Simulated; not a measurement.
**Structure search for Be3ZnSe4**

These are results of DFT PBE, scalar-relativistic, plane waves, PAW, not measurements. All cells share a 420 eV cutoff and Γ-centred k meshes spaced at most about 0.3 Å⁻¹ (2π included). No spin polarisation.

Formation energies are uncorrected and refer to the elements' standard structures at the same level.

These are static total energies at zero pressure. The comparison covers the computed candidates alone. Kohn–Sham gaps at this level usually fall short of measured ones. The reference form of Se is held partly by dispersion forces, which this level lacks.

Invented guesses were relaxed alike, and ends that match in structure were merged. ΔE counts from the first row. Coordination counts Se atoms around Be and Zn (those within 1.25 times the shortest such distance or 1.15 times the sum of covalent radii). The ends were matched against large subsets of the Crystallography Open Database and the Materials Project, so a missing match doesn't prove that a structure is unreported.

```tsv
#	reached from	type and space group	atoms	Å³/atom	coordination	ΔE (meV/atom)	gap on mesh (eV)	in databases
1	a cell proposed by chemical analogy	I-42m (No. 121)	8	18.8	Be 4, Zn 4	0	2.74	no match
2	a cell proposed by chemical analogy	Pmn2_1 (No. 31)	16	18.8	Be 4, Zn 4	0	2.86	no match
3	a cell proposed by chemical analogy	P-4m2 (No. 115)	8	18.8	Be 4, Zn 4	6	2.60	no match
4	a cell proposed by chemical analogy	P-43m (No. 215)	8	18.8	Be 4, Zn 4	11	2.75	no match
5	In4AsP3 type (Amm2)	Amm2 (No. 38)	8	18.9	Be 4, Zn 4	17	2.47	no match
6	a cell proposed by chemical analogy	R3m (No. 160)	8	18.9	Be 4, Zn 4	19	2.25	no match
```

The first two are tied within the noise. The first: Space group I-42m (No. 121), tetragonal, a = 5.321 Å, c = 10.600 Å. Be on a site of symmetry -42m is surrounded by 4 Se at 2.24 Å; Be on a site of symmetry -4 has 4 Se at 2.27 Å; Zn is surrounded by 4 Se at 2.44 Å; Se has 3 Be at 2.24–2.27 Å and 1 Zn at 2.44 Å. Its energy over the elements is −0.758 eV/atom. A negative formation energy is needed for stability but isn't enough: competing phases decide. An observed structure of this formula, if there is one, may be missing.

```cif
data_structure
_symmetry_space_group_name_H-M 'I-42m'
_symmetry_Int_Tables_number 121
_cell_length_a 5.3211
_cell_length_b 5.3211
_cell_length_c 10.5995
_cell_angle_alpha 90.000
_cell_angle_beta 90.000
_cell_angle_gamma 90.000
_cell_volume 300.12
loop_
_atom_site_label
_atom_site_type_symbol
_atom_site_symmetry_multiplicity
_atom_site_Wyckoff_symbol
_atom_site_fract_x
_atom_site_fract_y
_atom_site_fract_z
_atom_site_occupancy
Be1 Be 2 b 0.50000 0.50000 0.00000 1
Be2 Be 4 d 0.00000 0.50000 0.25000 1
Zn1 Zn 2 a 0.00000 0.00000 0.00000 1
Se1 Se 8 i 0.76655 0.76655 0.36844 1
```

The second: Space group Pmn2_1 (No. 31), orthorhombic, a = 7.499 Å, b = 6.484 Å, c = 6.172 Å. Be on a site of symmetry 1 has 4 Se at 2.24–2.27 Å; Be on a site of symmetry m is surrounded by 4 Se at 2.23–2.26 Å; Zn is surrounded by 4 Se at 2.45–2.46 Å; around Se on a site of symmetry m lie 3 Be at 2.26–2.27 Å and 1 Zn at 2.46 Å; 2 more sites not described. Counting Se atoms around Be and Zn, the first and the second both have Be 4, Zn 4. Cells relaxed within their symmetry can be saddle points.
